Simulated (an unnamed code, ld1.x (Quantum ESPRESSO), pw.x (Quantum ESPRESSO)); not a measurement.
# B (Z = 5): does the PAW potential hold in the solid?

| Quantity | Value |
| --- | --- |
| Element | B |
| Generator | ld1.x (Quantum ESPRESSO) 7.5 |
| Type | PAW |
| Functional | PBE |
| Relativity | scalar-relativistic |
| Frozen core | [He] |
| Valence charge | 3 |
| Reference configuration | 2s2 2p1 |
| Partial waves | 2s (bound): rcut 1.60, rcutus 1.70 bohr; 2s channel at -0.35 Ry: rcut 1.60, rcutus 1.70 bohr; 2p (bound): rcut 2.95, rcutus 3.45 bohr; 2p channel at 4.65 Ry: rcut 2.95, rcutus 3.45 bohr; 3d channel at 0.1 Ry: rcut 2.75, rcutus 3.20 bohr; 3d channel at 1.75 Ry: rcut 2.75, rcutus 3.20 bohr |
| Local potential | all-electron potential smoothed inside 2.90 bohr (lloc = -2) |
| Core correction | none |
| Augmentation charge | BESSEL, radius 1.30 bohr |

Atomic tests: cutoffs needed: 6 Ry and 8 Ry (the cutoffs (Ry, on a coarse ladder) from which the occupation-weighted sum of valence levels, in a spherical-Bessel basis at the reference potential, stays within 10 and 1 mRy of its value at 400 Ry); ghost test: no extra level below or beside the all-electron valence levels (s, p, d, f tested) (spherical-Bessel basis up to 400 Ry, 20 bohr box); configuration tests: test run stopped at test 1 of 7 (negative rho).

Crystal test: diamond B in pw.x 7.5, no spin, 11³ k-points, Fermi–Dirac smearing 0.01 Ry, cutoffs 40/320 Ry. The reference is all-electron LAPW (unnamed code) with the same functional, mesh and smearing; V0 and B0 come from Birch–Murnaghan fits to the pressures at five volumes. Errors are pseudo minus all-electron; Δ is the rms difference of the E(V) curves that follow from these fits, minima aligned, over ±6 % about the mean V0. Mesh and smearing are coarse, so the numbers serve the comparison and aren't converged zero-temperature values; the lattice is a test structure that the element need not adopt.

```csv
V (Å³/atom),P all-electron (GPa),P pseudo (GPa)
7.899,10.02,81.13
8.107,4.78,71.39
8.315,0.11,62.99
8.523,-4.05,55.78
8.731,-7.77,49.57
```

All-electron: a0 = 4.053 Å (V0 = 8.32 Å³/atom), B0 = 175.9 GPa.

Pseudopotential: mean pressure error (GPa): +63.55. The pressure does not cross zero within the volumes sampled, so no fit is given. The largest radius (3.45 bohr) exceeds half the bond length (1.66 bohr), so the spheres overlap, which is one possible source of error among others. This is a poor potential for the solid. Atomic configuration tests: test run stopped at test 1 of 7 (negative rho).

Problem. At the middle volume, how do free energy and pressure move when the wave cutoff is lowered (ecutrho held at 320 Ry)?

Solution.

| cutoff (Ry) | shift of F (meV/atom) | shift of P (GPa) |
| --- | --- | --- |
| 18 | +20.6 | -1.82 |
| 24 | +7.9 | -0.39 |
| 32 | +1.5 | +0.01 |

The run at the middle volume (56 k-points, 13 iterations) took about 9.8 s on one core of a shared host (Neoverse-V2, 96 threads, 742 GiB, load 65).
